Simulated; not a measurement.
All numbers below come from DFT PBE, scalar-relativistic, plane waves, PAW. All cells share a 420 eV cutoff and Γ-centred k meshes spaced at most about 0.3 Å⁻¹ (about 0.25 or finer for metals, 2π included). No spin polarisation.

Temperature and zero-point effects are left out.

Problem. Which of these relaxed structures of Sn2Bi2O is the lowest in energy?
A.

```
Sn Bi O
1.0
     3.73329    0.00000    0.00000
    -1.86665    3.23312    0.00000
     0.00000    0.00000   11.40778
Sn Bi O
2 2 1
Direct
  0.00000 0.00000 0.00000
  0.33333 0.66667 0.50000
  0.66667 0.33333 0.21996
  0.66667 0.33333 0.78004
  0.00000 0.00000 0.50000
```

B.

```
Sn Bi O
1.0
     3.75346    0.00000    0.00000
     0.00000    3.75346    0.00000
     0.00000    0.00000   19.62914
Sn Bi O
4 4 2
Direct
  0.00000 0.50000 0.05381
  0.50000 0.00000 0.94619
  0.50000 0.00000 0.31305
  0.00000 0.50000 0.68695
  0.50000 0.00000 0.15853
  0.00000 0.50000 0.84147
  0.00000 0.50000 0.43008
  0.50000 0.00000 0.56992
  0.00000 0.00000 0.50000
  0.50000 0.50000 0.50000
```

Solution. B. The other, A, lies 46 meV/atom higher. Forms: B P4/nmm; A P-6m2. Counting Bi or Sn atoms around O (for each partner element, those within 1.25 times its shortest distance or 1.15 times the sum of covalent radii, where it is the nearest in units of that sum or under 1.3): B has O 4; A has O 3. Both come from invented guesses. The lowest form computed isn't among them: it has space group Cm (No. 8), 34.3 Å³/atom and lies 125 meV/atom below the best shown.

Spin–orbit coupling, which can matter for Bi, is left out. Cells relaxed within their symmetry can be saddle points. Some structure types and database cells were kept out of the candidates from the start, so a known form may be missing.
